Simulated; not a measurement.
Relaxed sheet of LaTeI:

```
La Te I
1.0
     4.62036    0.00000    0.00000
    -2.31018    4.00135    0.00000
     0.00000    0.00000   32.00000
La Te I
1 1 1
Direct
  0.00000 0.00000 0.50448
  0.33333 0.66667 0.55404
  0.66667 0.33333 0.44148
```

Method: DFT PBE+D3(BJ), scalar-relativistic, plane waves, PAW. Settings: cutoff 420 eV, Γ-centred mesh 9×9×1 on the computed 3-atom cell, Gaussian smearing of 0.02 eV; no spin polarisation. The sheet is isolated along c (Coulomb cut-off).

Atoms relax at each strain; gaps are the least on the k mesh and, where one was run, the band path; stress is positive in compression. Unstrained, the thickness is 3.602 Å; its gap was read on the k mesh alone and doesn't compare with the rows, so it is left out.

Q: How does it respond to biaxial strain?

A: 
```json
{"strain (%)": "-4", "ΔE (meV/cell)": "53.6", "σxx (N/m)": "1.27", "σyy (N/m)": "1.27", "gap": "2.03 eV", "thickness (Å)": "3.820"}
{"strain (%)": "-2", "ΔE (meV/cell)": "12.7", "σxx (N/m)": "0.58", "σyy (N/m)": "0.58", "gap": "2.25 eV", "thickness (Å)": "3.712"}
{"strain (%)": "+2", "ΔE (meV/cell)": "12.9", "σxx (N/m)": "-0.55", "σyy (N/m)": "-0.55", "gap": "2.52 eV", "thickness (Å)": "3.494"}
{"strain (%)": "+4", "ΔE (meV/cell)": "49.3", "σxx (N/m)": "-0.99", "σyy (N/m)": "-0.99", "gap": "2.52 eV", "thickness (Å)": "3.376"}
{"strain (%)": "+7", "ΔE (meV/cell)": "144.4", "σxx (N/m)": "-1.60", "σyy (N/m)": "-1.60", "gap": "2.46 eV", "thickness (Å)": "3.203"}
```

Spin-orbit coupling is left out, which matters for the bands of heavy elements. Empty f levels come out too low without a Hubbard U and can form the conduction band's edge or flat bands above it. The sheet is a generated trial structure of the 1T type, which may not exist.

The stresses at ±2 % give slopes of 28 (xx) and 28 N/m (yy), which are C11 + C12 and C22 + C12 of the sheet. The energy agrees: (ΔE₊ + ΔE₋)/(ε²·A) with A = 18.49 Å² is 55 N/m, against their sum of 57 N/m.

Wall time of the runs with 3 atoms in the input, where recorded: PBE+D3(BJ) cell relaxation, 29 s; PBE+D3(BJ) relaxation (5 runs), 59 to 69 s each. They ran on 2 threads of Arm Neoverse V1. Launch command: `dft run input.yaml --threads 2 --pin off --max-ram 5632MiB --backend cpu --events-out ev --progress --plain --runs-dir out`. The times give a sense of scale, and aren't a controlled comparison. The hosts were shared, so the times are rough. The program was a development build.
